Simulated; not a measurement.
Cu Kα1 powder pattern (kinematic, no thermal factors).
```tsv
2θ (°)	relative intensity
10.13	2
21.47	1
23.79	1
29.74	1
30.54	41
30.72	20
43.73	51
43.87	100
54.39	15
63.57	16
63.97	8
72.16	6
72.25	6
72.54	6
80.44	32
80.72	16
```

The pattern is computed from a structure relaxed with DFT PBE, scalar-relativistic, plane waves, PAW. Collinear spin, ending at 0.8 μB a primitive cell. Its elements are Co, Ru, Si.

Q: Give the structure.

A: CoSi$_{6}$Ru$_{5}$.
Space group P4/mmm (No. 123). a = 4.136 Å, b = 4.136 Å, c = 8.725 Å, α = 90.00°, β = 90.00°, γ = 90.00°
| atom | site | symmetry | x | y | z |
| --- | --- | --- | --- | --- | --- |
| Co | 1c | 4/mmm | 0.5000 | 0.5000 | 0.0000 |
| Si | 4i | 2mm. | 0.0000 | 0.5000 | 0.8373 |
| Si | 2e | mmm. | 0.0000 | 0.5000 | 0.5000 |
| Ru | 2g | 4mm | 0.0000 | 0.0000 | 0.6686 |
| Ru | 2h | 4mm | 0.5000 | 0.5000 | 0.6698 |
| Ru | 1a | 4/mmm | 0.0000 | 0.0000 | 0.0000 |

A pattern alone doesn't exclude other cells with like lines; this is the one computed.

It was reached by relaxing an invented guess, and it needn't be the stable form of this composition.

Of two of the runs behind this (inputs of 12 atoms), the shorter took 3 min of wall time and the longer 8.3 min, on 4 threads of Intel Xeon at 2.5 GHz (Skylake/Cascade Lake). Among them: PBE cell relaxation, 8.3 min. The hosts were shared, so the times are rough. The program was a development build.
